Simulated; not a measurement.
Put Si7N in P6_3mc (No. 186): Si on 2b, 6c and 6c; N on 2b. This trial cell of Si7N was written down by chemical analogy.

Level of theory: DFT PBE, scalar-relativistic, plane waves, PAW. Cutoff 420 eV, Γ-centred mesh, Gaussian smearing, no spin polarisation.

Energies over the elements count from the elements' standard structures at the same level (N₂ as a molecule), with no fitted energy shifts.

Question: Give the relaxed lattice parameters and positions.

Answer:

Space group P6_3mc (No. 186). a = 7.334 Å, b = 7.334 Å, c = 5.928 Å, α = 90.00°, β = 90.00°, γ = 120.00°
```
atom  site  symmetry       x       y       z
  Si    2b       3m. 0.3333  0.6667  0.8219
  Si    6c       .m. 0.6554  0.8277  0.0026
  Si    6c       .m. 0.3729  0.1865  0.8994
   N    2b       3m. 0.3333  0.6667  0.5021
```

Si on a site of symmetry 3m has 1 N at 1.90 Å and 3 Si at 2.31 Å; Si on a site of symmetry m has 4 Si at 2.31–2.36 Å; Si on a second site of symmetry m is surrounded by 1 N at 1.96 Å and 3 Si at 2.36 Å; N is surrounded by 4 Si at 1.90–1.96 Å. Another local minimum with the same sites may exist.

Question: Where does its energy lie, and is it a metal?

Answer: The formation energy is +0.08 eV/atom. The gap on the 6×6×6 mesh of the 16-atom cell is 0 eV (a metal). A positive value: parting into the elements would lower its energy.

The last run used Gaussian smearing of 0.10 eV. A later test with randomly moved atoms came back to the same energy, though modes that don't fit the test's cell weren't probed. Another cell of the same search, in R-3m, lies 46 meV/atom lower, so this cell isn't the stable form at this level.

Wall-clock times with 16 atoms in the input, where recorded: PBE single point (2 runs), 10 s each; PBE cell relaxation (3 runs), 16 to 47 s each. They ran on one thread of AMD EPYC 9R45 (Zen 5). Launch command: `dft run input.yaml --threads 1 --pin off --max-ram 2560MiB --backend cpu --events-out ev --progress --plain --runs-dir out`. Each time covers all that its run computed. The hosts were shared, and the program was a development build.
